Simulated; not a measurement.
The system is CoP.

```
Co P
1.0
     2.73911    0.00000    0.00000
     0.00000    2.73911    0.00000
     0.00000    0.00000    2.96042
Co P
1 1
Direct
  0.00000 0.00000 0.00000
  0.50000 0.50000 0.50000
```

The cell was built by a generator and needn't be a form met in nature.

| Property | Result |
| --- | --- |
| Program | unnamed code |
| Task | single point |
| Functional | PBE |
| Potentials or basis | built-in PAW |
| Cutoff | 420 eV (not typed: the program's choice for these potentials) |
| k mesh | 10 × 10 × 9 |
| Occupations | fermi-dirac, width 0.05 eV |
| Spin | collinear spin, ferromagnetic start |
| Starting moments | [2.0, 0.0] μB |

On this cell: pressure 0.0 GPa; largest force under 0.003 eV/Å; net moment 0.41 μB per cell; site moments Co +0.43; P +0.00 μB; band gap on the k mesh none (metal or under the smearing width).

The same run follows on a disturbed copy (atoms moved at random, drawn with an rms of 0.05 Å):

```
Co P
1.0
     2.73911    0.00000    0.00000
     0.00000    2.73911    0.00000
     0.00000    0.00000    2.96042
Co P
1 1
Cartesian
  -0.0113 0.0194 -0.0088
  1.3182 1.3944 1.4475
```

What changes?

The energy (extrapolated to zero smearing) moves by +0.4 meV/atom; pressure 0.1 GPa; largest force 0.035 eV/Å; net moment 0.41 μB per cell; site moments Co +0.42; P +0.00 μB; band gap on the k mesh none (metal or under the smearing width).

Forces in eV/Å, atoms in the order of the input:
```
Co  -0.025  0.004 -0.025
P    0.025 -0.004  0.025
```

Stress tensor (GPa, compression positive):
```
 0.14 -0.03  0.18
-0.03  0.17 -0.02
 0.18 -0.02  0.06
```

Caveats: a cell with one magnetic atom can't hold antiferromagnetic order, which such compounds often take.

Of two timed runs behind this (PBE single point; inputs of 2 atoms), the shorter needed 6.2 s of wall time and the longer 31 s, on one thread of Intel Xeon at 2.3 GHz. Launch command: `dft run input.yaml --threads 1 --pin off --max-ram 3584MiB --backend cpu --events-out ev --progress --plain --runs-dir out`. The hosts were shared with other jobs. The program was a development build.
